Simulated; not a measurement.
W (bcc)

Method: PBE, scalar-relativistic; no spin polarisation; PAW, 420 eV, 18×18×18 k-mesh, Gaussian smearing of 0.05 eV; PAW files: the program's generated set soft_2.

```xyz
1
Lattice="-1.5917 1.5917 1.5917 1.5917 -1.5917 1.5917 1.5917 1.5917 -1.5917" Properties=species:S:1:pos:R:3 pbc="T T T"
W     0.0000    0.0000    0.0000
```

Problem. Which orbitals carry the states at the Fermi level, and how many states are there?

Solution. Within 0.1 eV of it: W 5d 95 % (shares among the projected shells). The density of states at the Fermi level is about 0.42 states/eV per cell, averaged over 0.3 eV.

Density of states (tetrahedra, averaged over 0.4 eV; states/eV per cell of 1 atom; energy in eV from the Fermi level; projections on Löwdin-orthogonalised atomic orbitals, summed over sites):

```
    E  total  W 5d  W 6s  W 5p
-6.45   0.23  0.06  0.16  0.01
-6.05   0.56  0.32  0.22  0.01
-5.65   0.68  0.45  0.21  0.01
-5.25   0.81  0.61  0.18  0.01
-4.85   1.02  0.85  0.15  0.01
-4.45   1.02  0.89  0.11  0.01
-4.05   0.46  0.42  0.03  0.01
-3.65   0.53  0.51  0.01  0.01
-3.25   1.93  1.88  0.01  0.02
-2.85   1.30  1.24  0.03  0.01
-2.45   1.12  1.02  0.06  0.01
-2.05   1.75  1.52  0.15  0.02
-1.65   1.24  1.07  0.10  0.01
-1.25   0.70  0.58  0.06  0.01
-0.85   0.40  0.30  0.04  0.00
-0.45   0.37  0.29  0.03  0.00
-0.05   0.41  0.34  0.02  0.00
 0.35   0.66  0.61  0.02  0.00
 0.75   0.74  0.70  0.02  0.00
 1.15   0.87  0.83  0.02  0.00
 1.55   1.06  1.03  0.01  0.00
 1.95   1.15  1.11  0.01  0.00
 2.35   1.14  1.12  0.01  0.00
 2.75   1.36  1.32  0.03  0.00
 3.15   2.28  2.12  0.12  0.00
 3.55   0.89  0.69  0.15  0.00
 3.95   0.58  0.43  0.10  0.00
```

No spin–orbit coupling, a notable omission for heavy elements.

Timing: a run of the PBE single point behind this needed 5.5 s of wall time on 2 threads (processor not recorded). The program was a development build.
